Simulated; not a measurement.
Molecular dynamics on a 1×1×1 supercell (4 atoms) of CdCP₂ (ordering on zincblende), relaxed with r2SCAN. Forces come from PBEsol: a Langevin thermostat at fixed volume, 600 K, steps of 1 fs. Classical nuclei, no spin polarisation; a few dozen steps show the first response, not equilibrium. The structure comes from a prototype and may be hypothetical.

```yaml
crystal:
  lattice:
    - [1.4387227066, 0.8306469422, 8.9156909479]
    - [-1.4387227066, 0.8306469422, 8.9156909479]
    - [0.0, -1.6612938837, 8.915690948]
  atoms:
    - { symbol: Cd, position: [0.9712949517, -0.0287050483, -0.0287050483] }
    - { symbol: C, position: [0.4945106585, 0.4945106585, 0.4945106585] }
    - { symbol: P, position: [0.4249440708, 0.4249440708, 0.4249440708] }
    - { symbol: P, position: [0.859250319, 0.859250319, 0.859250319] }
kpoints:
  mp_grid: { grid: [6, 6, 6] }
hamiltonian:
  xc: pbesol
scf:
  occupations: { method: fermi_dirac, width: 0.052 }
md:
  ensemble: nvt_langevin
  temperature: 600
  timestep: 1.0
  n_steps: 40
  initial_velocities: maxwell_boltzmann
  seed: 5510
```

Run as `dft run input.yaml --threads 4 --pin off --max-ram 3686MiB --backend cpu --events-out ev --progress --plain --runs-dir out`. It took 29 s on 4 threads of AMD EPYC 9R45 96-Core Processor (Zen 5), with other jobs on the host, load about 0.3 per core; peak host memory 0.64 GiB.

```
step  t (fs)  T (K)  free energy F from step 0 (meV/atom)  kinetic energy (meV/atom)  largest force (eV/Å)
   0       0    450                                   0.0                       58.2                  0.26
   1       1    506                                   0.0                       65.4                  0.28
   2       2    487                                   0.3                       63.0                  0.32
   3       3    472                                   0.9                       61.1                  0.39
   4       4    500                                   1.7                       64.6                  0.50
   5       5    521                                   3.0                       67.3                  0.63
   6       6    502                                   4.5                       64.9                  0.75
   7       7    474                                   6.2                       61.2                  0.87
   8       8    394                                   7.8                       51.0                  0.97
   9       9    462                                   9.5                       59.7                  1.05
  10      10    507                                  11.2                       65.5                  1.12
  11      11    565                                  12.8                       73.0                  1.17
  12      12    599                                  14.2                       77.4                  1.19
  13      13    609                                  15.7                       78.8                  1.19
  14      14    568                                  16.8                       73.4                  1.18
  15      15    541                                  17.8                       69.9                  1.16
  16      16    607                                  18.7                       78.4                  1.13
  17      17    552                                  19.8                       71.4                  1.10
  18      18    561                                  21.0                       72.5                  1.09
  19      19    538                                  22.4                       69.6                  1.09
  20      20    504                                  24.2                       65.2                  1.12
  21      21    479                                  26.0                       61.9                  1.15
  22      22    442                                  27.8                       57.1                  1.20
  23      23    437                                  29.6                       56.5                  1.26
  24      24    357                                  31.4                       46.2                  1.30
  25      25    273                                  32.6                       35.3                  1.31
  26      26    267                                  33.3                       34.5                  1.30
  27      27    315                                  34.2                       40.7                  1.29
  28      28    281                                  35.1                       36.4                  1.27
  29      29    292                                  35.7                       37.8                  1.24
  30      30    315                                  36.3                       40.7                  1.21
  31      31    298                                  37.5                       38.5                  1.21
  32      32    357                                  39.1                       46.2                  1.24
  33      33    300                                  40.9                       38.7                  1.28
  34      34    286                                  42.6                       36.9                  1.32
  35      35    266                                  44.1                       34.4                  1.38
  36      36    269                                  45.0                       34.8                  1.43
  37      37    292                                  45.4                       37.8                  1.46
  38      38    339                                  45.3                       43.9                  1.48
  39      39    309                                  45.0                       40.0                  1.48
  40      40    325                                  44.9                       42.0                  1.49
```

The temperature starts at 450 K, is lowest at step 35 (266 K, 35 fs) and ends at 325 K. The thermostat hasn't had time to restore it. The atoms start on their lattice sites with kinetic energy alone, so much of it first passes into potential energy. The first value is 3/4 of the setting, since velocities are drawn without the motion of the centre of mass and T is counted over all atoms. By the last step the atoms have moved 0.17 Å in the root mean square, the drift of the whole cell taken out, 0.28 Å at most.

Positions (Å) and forces (eV/Å) at step 40:
```
Cd   1.365   0.807   8.116     0.033   0.017   0.003
C    0.030  -0.036  13.309    -0.230   0.969  -0.599
P    0.348  -0.029  11.443    -0.809   0.010   0.128
P   -0.017   0.025  23.052     1.007  -0.997   0.467
```
